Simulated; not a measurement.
# Mg3GeN: stable or not

It was reached by relaxing an invented guess, and it needn't be the stable form of this composition.

Computed with DFT PBE, scalar-relativistic, plane waves, PAW. Plane waves to 420 eV, a 10×10×10 mesh through Γ for the 5-atom cell and 0.10 eV Gaussian smearing; no spin polarisation.

```cif
data_structure
_symmetry_space_group_name_H-M 'P 1'
_symmetry_Int_Tables_number 1
_cell_length_a 4.2764
_cell_length_b 4.2764
_cell_length_c 4.2764
_cell_angle_alpha 90.000
_cell_angle_beta 90.000
_cell_angle_gamma 90.000
_cell_volume 78.21
loop_
_atom_site_label
_atom_site_type_symbol
_atom_site_fract_x
_atom_site_fract_y
_atom_site_fract_z
_atom_site_occupancy
Mg1 Mg 0.50000 0.00000 0.00000 1
Mg2 Mg 0.00000 0.50000 0.00000 1
Mg3 Mg 0.00000 0.00000 0.50000 1
Ge1 Ge 0.50000 0.50000 0.50000 1
N1 N 0.00000 0.00000 0.00000 1
```

The zero of energy is the elements' standard structures at the same level (N₂ as a molecule); no fitted shifts are applied.

**Question.** These tests were run: energy against the elements; random kick, then relaxation without symmetry; phonons on a 2×2×2 q mesh; elastic tensor. What do they show?

**Answer.**

| test | result |
| --- | --- |
| energy against the elements | −0.42 eV/atom |
| random kick, then relaxation without symmetry | returns |
| phonons on a 2×2×2 q mesh | no imaginary mode on the mesh |
| elastic tensor | least eigenvalue 62 GPa |

It fails none of these tests. Whether a mixture of other phases lies lower isn't tested here.

The cell is a metal run without spin; a magnetic state may lie lower. The kick test ran on a coarse mesh. The run for the phonons used a 10×10×10 k mesh and Fermi–Dirac smearing of 0.15 eV. The run for the elastic tensor used a 10×10×10 k mesh and Fermi–Dirac smearing of 0.15 eV.

Wall-clock times, where recorded: PBE single point (5 atoms), 1.8 s; PBE cell relaxation (5 atoms), 16 s; PBE elastic-constant run (5 atoms), 1.8 min; PBE phonon run, 21 min. They ran on one thread of Intel Xeon Platinum 8259CL (Skylake/Cascade Lake). Launch command: `dft run input.yaml --threads 1 --pin off --max-ram 3072MiB --backend cpu --events-out ev --progress --plain --runs-dir out`. Each time covers all that its run computed. The hosts were shared, so the times are rough. The program was a development build.
